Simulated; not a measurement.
Molecular dynamics on a 2×2×1 supercell (12 atoms) of MgBr₂ (CdI2 type), relaxed with r2SCAN+rVV10. Forces come from r2SCAN in a PAW code: constant energy and volume (NVE), velocities drawn at 450 K, steps of 1.5 fs. Classical nuclei, no spin polarisation; a few dozen steps show the first response, not equilibrium.

```yaml
crystal:
  lattice:
    - [7.6548311759, 0.0, 0.0]
    - [-3.8274155879, 6.62927826, 0.0]
    - [0.0, 0.0, 6.2693382129]
  atoms:
    - { symbol: Mg, position: [0.0, 0.0, 0.0] }
    - { symbol: Br, position: [0.1666666667, 0.3333333333, 0.2392319091] }
    - { symbol: Br, position: [0.3333333333, 0.1666666667, 0.7607680909] }
    - { symbol: Mg, position: [0.0, 0.5, 0.0] }
    - { symbol: Br, position: [0.1666666667, 0.8333333333, 0.2392319091] }
    - { symbol: Br, position: [0.3333333333, 0.6666666667, 0.7607680909] }
    - { symbol: Mg, position: [0.5, 0.0, 0.0] }
    - { symbol: Br, position: [0.6666666667, 0.3333333333, 0.2392319091] }
    - { symbol: Br, position: [0.8333333333, 0.1666666667, 0.7607680909] }
    - { symbol: Mg, position: [0.5, 0.5, 0.0] }
    - { symbol: Br, position: [0.6666666667, 0.8333333333, 0.2392319091] }
    - { symbol: Br, position: [0.8333333333, 0.6666666667, 0.7607680909] }
kpoints:
  mp_grid: { grid: [3, 3, 2] }
hamiltonian:
  xc: r2scan
scf:
  occupations: { method: fermi_dirac, width: 0.039 }
md:
  ensemble: nve
  temperature: 450
  timestep: 1.5
  n_steps: 30
  initial_velocities: maxwell_boltzmann
  seed: 4714
```

Run as `dft run input.yaml --threads 4 --pin off --max-ram 3686MiB --backend cpu --events-out ev --progress --plain --runs-dir out`. Wall time 3.4 min on 4 threads of Arm Neoverse V2, with other jobs on the host; peak host memory 1.4 GiB.

```csv
step,t (fs),T (K),free energy F from step 0 (meV/atom),kinetic energy (meV/atom),largest force (eV/Å)
0,0,450,0.0,53.3,0.02
1,1.5,449,0.1,53.2,0.06
2,3,447,0.4,52.9,0.12
3,4.5,443,0.9,52.4,0.18
4,6,437,1.5,51.8,0.24
5,7.5,430,2.4,50.9,0.30
6,9,421,3.4,49.9,0.36
7,10.5,411,4.6,48.7,0.41
8,12,400,5.9,47.4,0.47
9,13.5,388,7.3,46.0,0.52
10,15,375,8.9,44.5,0.57
11,16.5,362,10.5,42.9,0.62
12,18,348,12.1,41.2,0.66
13,19.5,333,13.8,39.5,0.70
14,21,319,15.5,37.8,0.74
15,22.5,305,17.2,36.1,0.77
16,24,291,18.9,34.5,0.79
17,25.5,277,20.5,32.9,0.80
18,27,265,22.0,31.3,0.81
19,28.5,252,23.4,29.9,0.81
20,30,241,24.8,28.5,0.82
21,31.5,230,26.0,27.3,0.83
22,33,221,27.2,26.1,0.84
23,34.5,212,28.3,25.1,0.84
24,36,204,29.2,24.1,0.84
25,37.5,196,30.1,23.3,0.83
26,39,190,30.9,22.5,0.82
27,40.5,183,31.6,21.7,0.81
28,42,178,32.3,21.1,0.81
29,43.5,172,32.9,20.4,0.85
30,45,167,33.5,19.8,0.91
```

The temperature goes from 450 K to 167 K in 45 fs. The atoms start on their lattice sites with kinetic energy alone, so much of it first passes into potential energy. The conserved energy stays within 0.02 meV an atom. By the last step the atoms have moved 0.15 Å in the root mean square, the drift of the whole cell taken out, 0.20 Å at most.

Positions (Å) and forces (eV/Å) at step 30:
```
Mg   0.029   0.058   0.092    -0.353   0.074  -0.317
Br  -0.004   2.239   1.590     0.019  -0.073  -0.259
Br   1.957   1.087   4.875     0.070  -0.100  -0.357
Mg  -2.041   3.355  -0.121     0.340   0.069   0.163
Br  -2.013   5.588   1.455     0.502  -0.288   0.303
Br  -0.089   4.303   4.894     0.511   0.582  -0.470
Mg   4.022   0.029   0.001    -0.490  -0.158  -0.290
Br   4.008   2.218   1.419    -0.574  -0.128   0.481
Br   5.803   1.190   4.607    -0.057  -0.479   0.590
Mg   1.901   3.232   0.028    -0.015   0.179   0.113
Br   1.879   5.471   1.520     0.216   0.086  -0.060
Br   3.743   4.407   4.716    -0.169   0.235   0.103
```
